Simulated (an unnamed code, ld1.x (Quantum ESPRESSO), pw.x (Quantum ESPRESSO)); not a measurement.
**Li: does the ultrasoft potential hold in the solid?**

```
Element                 : Li
Generator               : ld1.x (Quantum ESPRESSO) 7.5
Type                    : ultrasoft
Functional              : LDA (PW92)
Relativity              : scalar-relativistic
Frozen core             : none
Valence charge          : 3
Reference configuration : 1s2 2s1 2p0
Partial waves           : 1s (bound): rcut 0.90, rcutus 1.05 bohr; 2s (bound): rcut 0.90, rcutus 1.05 bohr; 2p (bound, empty): rcut 4.35, rcutus 4.65 bohr; 2p channel at 5.3 Ry: rcut 4.35, rcutus 4.65 bohr; 3d channel at -0.05 Ry: rc 4.00 bohr
Local potential         : the d channel
Core correction         : none
Augmentation charge     : PSQ, radius 1.00 bohr
```

Atomic tests: cutoffs needed: 45 Ry and 80 Ry (the cutoffs (Ry, on a coarse ladder) from which the occupation-weighted sum of valence levels, in a spherical-Bessel basis at the reference potential, stays within 10 and 1 mRy of its value at 400 Ry); ghost test: no extra level below or beside the all-electron valence levels (s, p, d, f tested) (spherical-Bessel basis up to 400 Ry, 20 bohr box); configuration tests: 1 of 6 tests not solved or not reliable.

Crystal test: fcc Li in pw.x 7.5, no spin, 13³ k-points, Fermi–Dirac smearing 0.01 Ry, cutoffs 100/800 Ry. The reference is all-electron LAPW (unnamed code) with the same functional, mesh and smearing; V0 and B0 come from Birch–Murnaghan fits to the pressures at five volumes. Errors are pseudo minus all-electron; Δ is the rms difference of the E(V) curves that follow from these fits, minima aligned, over ±6 % about the mean V0. Mesh and smearing are coarse, so the numbers serve the comparison and aren't converged zero-temperature values; the lattice is a test structure that the element need not adopt.

| V (Å³/atom) | P all-electron (GPa) | P pseudo (GPa) |
| --- | --- | --- |
| 18.111 | 0.78 | 3.97 |
| 18.587 | 0.35 | 3.49 |
| 19.064 | -0.04 | 3.03 |
| 19.541 | -0.39 | 2.59 |
| 20.017 | -0.70 | 2.18 |

All-electron: a0 = 4.237 Å (V0 = 19.01 Å³/atom), B0 = 14.9 GPa.

Pseudopotential: mean pressure error (GPa): +3.05. The pressure does not cross zero within the volumes sampled, so no fit is given. The largest radius (4.65 bohr) exceeds half the bond length (2.83 bohr), so the spheres overlap, which is one possible source of error among others. This is a poor potential for the solid. Atomic configuration tests: 1 of 6 tests not solved or not reliable.

**Question.** At the middle volume, how do free energy and pressure move when the wave cutoff is lowered (ecutrho held at 800 Ry)?

**Answer.**

```
cutoff (Ry)  shift of F (meV/atom)  shift of P (GPa)
         45                 +122.0             -2.84
         60                  +30.9             -0.68
         80                   +4.8             -0.22
```

Input at the middle volume:

```
&control
  calculation='scf', prefix='x', pseudo_dir='./', outdir='./tmp', tstress=.true., disk_io='none'
/
&system
  ibrav=0, nat=1, ntyp=1, ecutwfc=100, ecutrho=800, nbnd=8,
  occupations='smearing', smearing='fd', degauss=0.01
/
&electrons
  conv_thr=1e-09, mixing_beta=0.4, electron_maxstep=70
/
ATOMIC_SPECIES
Li 1.0 Li.UPF
CELL_PARAMETERS angstrom
  0.00000000 2.12028713 2.12028713
  2.12028713 0.00000000 2.12028713
  2.12028713 2.12028713 0.00000000
ATOMIC_POSITIONS crystal
Li 0.0000 0.0000 0.0000
K_POINTS automatic
13 13 13 0 0 0
```

```bash
pw.x < Li.scf.in > Li.scf.out
```

Lines of the output:

```
Message from routine setup:
     using ibrav=0 with symmetry is DISCOURAGED, use correct ibrav instead
     lattice parameter (alat)  =       5.6664  a.u.
     unit-cell volume          =     128.6502 (a.u.)^3
     number of electrons       =         3.00
     number of Kohn-Sham states=            8
     kinetic-energy cutoff     =     100.0000  Ry
     charge density cutoff     =     800.0000  Ry
     scf convergence threshold =      1.0E-09
     Exchange-correlation= PW
     number of k points=    84  Fermi-Dirac smearing, width (Ry)=  0.0100
     iteration #  1     ecut=   100.00 Ry     beta= 0.40
     total energy              =     -14.49361611 Ry
     estimated scf accuracy    <       0.00046975 Ry
     iteration #  2     ecut=   100.00 Ry     beta= 0.40
     total energy              =     -14.49362975 Ry
     estimated scf accuracy    <       0.00016872 Ry
     iteration #  3     ecut=   100.00 Ry     beta= 0.40
     total energy              =     -14.49363200 Ry
     estimated scf accuracy    <       0.00000008 Ry
     iteration #  4     ecut=   100.00 Ry     beta= 0.40
     total energy              =     -14.49363219 Ry
     estimated scf accuracy    <       0.00000002 Ry
     iteration #  5     ecut=   100.00 Ry     beta= 0.40
     total energy              =     -14.49363219 Ry
     estimated scf accuracy    <          2.5E-09 Ry
     iteration #  6     ecut=   100.00 Ry     beta= 0.40
     the Fermi energy is     1.2777 ev
!    total energy              =     -14.49363219 Ry
     estimated scf accuracy    <          2.1E-10 Ry
     smearing contrib. (-TS)   =      -0.00238869 Ry
     The total energy is F=E-TS. E is the sum of the following terms:
     one-electron contribution =      -9.92227367 Ry
     hartree contribution      =       3.88600431 Ry
     xc contribution           =      -3.30570912 Ry
     ewald contribution        =      -5.14926502 Ry
     convergence has been achieved in   6 iterations
          total   stress  (Ry/bohr**3)                   (kbar)     P=       30.28
     Message from routine punch:
     Nothing written, as per user request (disk_io='none')
```

The 8 pw.x runs together took about 1.9 min on one core of a shared server CPU.
